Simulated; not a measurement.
The calculation used an electronic-structure code, DFT PBE, scalar-relativistic, plane waves, PAW. Settings: cutoff 420 eV, Γ-centred meshes spaced at most about 0.3 Å⁻¹, and about 0.25 Å⁻¹ or finer for metals (2π included), Gaussian smearing. No spin polarisation.

Each guess is relaxed in cell and atoms at zero pressure, on a coarse mesh first where it starts far from rest and then on a converged one. The steps can't lower the symmetry of the start, but it can rise. Energies are static (0 K, no zero-point motion).

Two unrelaxed guesses for Ta₂B₂O:

Guess 1.

```xyz
5
Lattice="4.1367 0.0000 0.0000 -2.0684 3.5825 0.0000 0.0000 0.0000 3.8423" Properties=species:S:1:pos:R:3 pbc="T T T"
Ta    0.0000    2.3883    1.0309
Ta    2.0684    1.1942    2.8114
B     0.0000    0.0000    1.4582
B     0.0000    0.0000    2.3841
O     0.0000    0.0000    0.0000
```

Guess 2.

```xyz
5
Lattice="3.3951 -3.4411 0.0000 3.3951 3.4411 0.0000 0.0000 0.0000 3.2874" Properties=species:S:1:pos:R:3 pbc="T T T"
Ta    1.5346    0.0000    1.6437
Ta    5.2557    0.0000    1.6437
B     3.3951   -1.7206    0.0000
B     3.3951    1.7206    0.0000
O     0.0000    0.0000    0.0000
```

Question: Which guess leads to the lower structure, and by how much?

Answer: Guess 2 ends lower, by 0.69 eV/atom. Guess 1: P-3m1 at 11.4 Å³/atom → P-3m1 at 13.3 Å³/atom; Guess 2: Cmmm at 15.4 Å³/atom → Cmmm at 11.6 Å³/atom. The shortest distance is 1.42 Å (B–O) in the end of guess 1 and 1.75 Å (B–B) in the end of guess 2. The end of guess 1 and the end of guess 2 both hold B–B pairs. End of guess 1. Conventional cell: a = 4.118 Å, c = 4.537 Å. Ta has 3 B at 2.39 Å, 3 Ta at 2.69 Å, 3 B at 2.80 Å and 3 O at 2.89 Å; B is surrounded by 1 O at 1.42 Å, 1 B at 1.70 Å, 3 Ta at 2.39 Å and 3 Ta at 2.80 Å; around O lie 2 B at 1.42 Å and 6 Ta at 2.89 Å. End of guess 2. Conventional cell: a = 6.211 Å, b = 6.307 Å, c = 2.957 Å. Around Ta lie 2 O at 2.21 Å, 4 B at 2.29 Å, 6 Ta at 2.96–3.28 Å and 4 B at 3.14 Å; around B lie 1 B at 1.75 Å, 1 O at 2.23 Å and 4 Ta at 2.29 Å; O has 4 Ta at 2.21 Å and 2 B at 2.23 Å.

Ends held by symmetry can be saddle points. Neither end is the lowest form computed: that has space group P2/m (No. 10) and lies 0.71 eV/atom below the better end. These runs have no spin–orbit coupling, which can matter for Ta. Some candidate types were left out of the draw beforehand, so a known form may be missing.
